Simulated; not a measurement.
# AlIn5As6 and its competing phases

Level of theory: DFT PBE, scalar-relativistic, plane waves, PAW. All cells share a 420 eV cutoff and Γ-centred k meshes spaced at most about 0.3 Å⁻¹ (about 0.25 or finer for metals, 2π included). No spin polarisation.

Formation energies are uncorrected and refer to the elements' standard structures at the same level.

These are static total energies at zero pressure. The k mesh leaves some 4 meV/atom of noise in the energy of each metallic cell. The reference form of As is held partly by dispersion forces, which this level lacks.

The competitors are the elements and 3 reference phases of this chemical system (from databases or known types: AlAs, In3As, InAs), relaxed at the same level; other known phases may be missing.

The candidate was reached from: Al and In ordered on wurtzite sites.

```yaml
crystal:
  lattice:
    - [4.30881, 0.00000, 0.00000]
    - [-2.15441, 3.73154, 0.00000]
    - [0.00000, 0.00000, 21.27868]
  atoms:
    - { symbol: Al, position: [0.00000, 0.00000, 0.16679] }
    - { symbol: In, position: [0.00000, 0.00000, 0.49728] }
    - { symbol: In, position: [0.00000, 0.00000, 0.83663] }
    - { symbol: In, position: [0.66667, 0.33333, 0.00647] }
    - { symbol: In, position: [0.66667, 0.33333, 0.32777] }
    - { symbol: In, position: [0.66667, 0.33333, 0.66696] }
    - { symbol: As, position: [0.00000, 0.00000, 0.28384] }
    - { symbol: As, position: [0.00000, 0.00000, 0.62321] }
    - { symbol: As, position: [0.00000, 0.00000, 0.96252] }
    - { symbol: As, position: [0.66667, 0.33333, 0.13302] }
    - { symbol: As, position: [0.66667, 0.33333, 0.45360] }
    - { symbol: As, position: [0.66667, 0.33333, 0.79289] }
```

Question: Is it stable, and against what?

Answer: Not stable. Its formation energy is -0.260 eV/atom. The lowest competing mixture at this composition is this:

```tsv
phase	space group	source	share of atoms	ΔE_f (eV/atom)
AlAs	F-43m (No. 216)	COD	0.1667	-0.487
InAs	F-43m (No. 216)	Materials Project	0.8333	-0.244
```

The mixture lies at -0.285 eV/atom, and the candidate lies 25 meV/atom above it. The candidate matches no cell in the subsets of the Crystallography Open Database and the Materials Project at hand. That margin is within the range where metastable phases are often made. Whether it is a true minimum wasn't tested by phonons.
